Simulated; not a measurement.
# ZnCdS2: the cost of one run

Method: reference: DFT, HSE06, plane waves, PAW.

## 1. The starting structure

The structure is tetragonal, space group P-4m2 (No. 115). Conventional cell: a = 3.958 Å, b = 3.958 Å, c = 5.701 Å, α = 90.00°, β = 90.00°, γ = 90.00°. Zn (site symmetry -4m2) has 4 S at 2.36 Å as nearest neighbours. S (site symmetry 2mm) is surrounded by 2 Zn at 2.36 Å and 2 Cd at 2.53 Å. Cd (site symmetry -4m2) has 4 S at 2.53 Å as nearest neighbours.

As a file:

```cif
data_structure
_symmetry_space_group_name_H-M 'P-4m2'
_symmetry_Int_Tables_number 115
_cell_length_a 3.9584
_cell_length_b 3.9584
_cell_length_c 5.7011
_cell_angle_alpha 90.000
_cell_angle_beta 90.000
_cell_angle_gamma 90.000
_cell_volume 89.33
loop_
_atom_site_label
_atom_site_type_symbol
_atom_site_symmetry_multiplicity
_atom_site_Wyckoff_symbol
_atom_site_fract_x
_atom_site_fract_y
_atom_site_fract_z
_atom_site_occupancy
Zn1 Zn 1 a 0.00000 0.00000 0.00000 1
S1 S 2 g 0.00000 0.50000 0.22405 1
Cd1 Cd 1 c 0.50000 0.50000 0.50000 1
```

## 2. The reference run

Contents of input.yaml:

```yaml
crystal:
  lattice:
    - [3.9584043568, 0.0, 0.0]
    - [0.0, 3.9584043568, 0.0]
    - [0.0, 0.0, 5.7011069234]
  atoms:
    - { symbol: Zn, position: [0.0, 0.0, 0.0] }
    - { symbol: S, position: [0.0, 0.5, 0.2240450101] }
    - { symbol: Cd, position: [0.5, 0.5, 0.5] }
    - { symbol: S, position: [0.5, 0.0, 0.7759549899] }
kpoints:
  mp_grid: { grid: [4, 4, 2] }
hamiltonian:
  xc: hse06
  pseudopotentials: { paw: { folder: soft_1 } }
scf:
  occupations: { method: fixed }
  n_extra_bands: 5
output:
  forces: true
  stress: true
  eigenvalues: true
```

Command:

```sh
$ dft run input.yaml --threads 4 --pin off --max-ram 3686MiB --backend cpu --events-out ev --progress --plain --runs-dir out
```

Q: Estimate wall time and peak memory on 4 threads of Arm Neoverse N1, shared host.

About 27 s, with a peak of 1.2 GiB.
